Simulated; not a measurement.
## YbSe: single point, PBE (computed with an electronic-structure code, plane waves, PAW)

Command:

```bash
dft run input.yaml --threads 4 --pin off --max-ram 6144MiB --backend cpu --events-out ev --progress --plain --runs-dir out
```

The input:

```yaml
crystal:
  lattice:
    - [0.0, 2.933499761, 2.933499761]
    - [2.933499761, 0.0, 2.933499761]
    - [2.933499761, 2.933499761, 0.0]
  atoms:
    - { symbol: Yb, position: [0.5, 0.5, 0.5] }
    - { symbol: Se, position: [0.0, 0.0, 0.0] }
basis:
  ecutwfc: 420
  ecutrho_ratio: 4
kpoints:
  mp_grid: { grid: [8, 8, 8] }
hamiltonian:
  xc: pbe
scf:
  occupations: { method: gaussian, width: 0.05 }
output:
  forces: true
  stress: true
  eigenvalues: true
```

Problem. What does this run give?

Solution. gap on the mesh zero (metallic on this mesh); pressure -0.3 GPa.

Output (shortened):

```
Engine: dft, aarch64-unknown-linux-gnu
Crystal: 2 atoms, lattice volume = 50.488 Å³
Basis set: ecut = 420 eV, 965 PW (Γ), exchange–correlation on 60×60×60 points (8 copies of the dense FFT grid, shifted against one another)
Bands: 24, of which v1, the nominal top of the filled ones, is band 20 counted from 1 (19 counted from 0)
Symmetry: 48 space group operations
Space group: Fm-3m (ITA 225), of the structure as read, at distance tolerance 3.7e-5 Å
k-points: 29 of 512
Initial wavefunctions: pseudopotential atomic-orbital guess
Functional: x = pbe(κ = 0.804, μ = 0.2195149727645171), c = pbe(β = 0.06672455060314922)
[…]
SCF iter   5: F=—  HF=-19267.962773 eV  |F-HF|=—  |Δ(HF+E_count)|=   5.23e-5  Δρ=1.43e-4  dr2=9.12e-6  ethr=2.54e-7  ⟨swp⟩=2.0  Hψ=913  notcnv=0
SCF iter   6: F=—  HF=-19267.962771 eV  |F-HF|=—  |Δ(HF+E_count)|=   1.98e-6  Δρ=9.79e-6  dr2=3.11e-8  ethr=2.50e-10  ⟨swp⟩=6.9  Hψ=4683  notcnv=0
SCF iter   7: F=-19267.962771 eV  HF=-19267.962771 eV  |F-HF|=1.40e-8  |Δ(HF+E_count)|=  4.84e-10  Δρ=5.71e-6  dr2=1.51e-8  ethr=7.77e-11  ⟨swp⟩=3.9  Hψ=3183  notcnv=0
SCF 1 converged in 7 iterations: F = -19267.962771 eV  dr2 = 1.51e-8
  greatest PAW one-centre occupation: 1.000 electrons in one spin orbital (limit 2), on the Se atom at site 1 (counted from 0), in its partial waves of l = 2
SCF converged after 7 iterations
Free energy (F): -19267.962771 eV
Harris-Foulkes:  -19267.962771 eV  (|F-HF|=1.40e-8)
Internal energy: -19267.961444 eV  (E = F + TS)
E sigma→0 (E₀):  -19267.962108 eV
Entropy (-TS):   -0.001327 eV (-0.664 meV/atom)
Fermi energy:    12.611741 eV
--- Forces (eV/Å), atoms counted from 1 ---
  atom   1  Yb     0.00000000    -0.00000000     0.00000000
  atom   2  Se    -0.00000000     0.00000000    -0.00000000
--- Stress (GPa, compression-positive) ---
       -0.306106       0.000000      -0.000000
       -0.000000      -0.306106      -0.000000
       -0.000000       0.000000      -0.306106
  P = ⅓ Tr σ = -0.3061 GPa (-3.061 kbar)
```

Time: 0.79 s on 4 threads of Arm Neoverse V2, on a shared host, peak memory 0.36 GiB.

Caveats: spin–orbit coupling is left out; without a Hubbard U or exact exchange f levels lie too near the Fermi level, so a zero gap can be false.
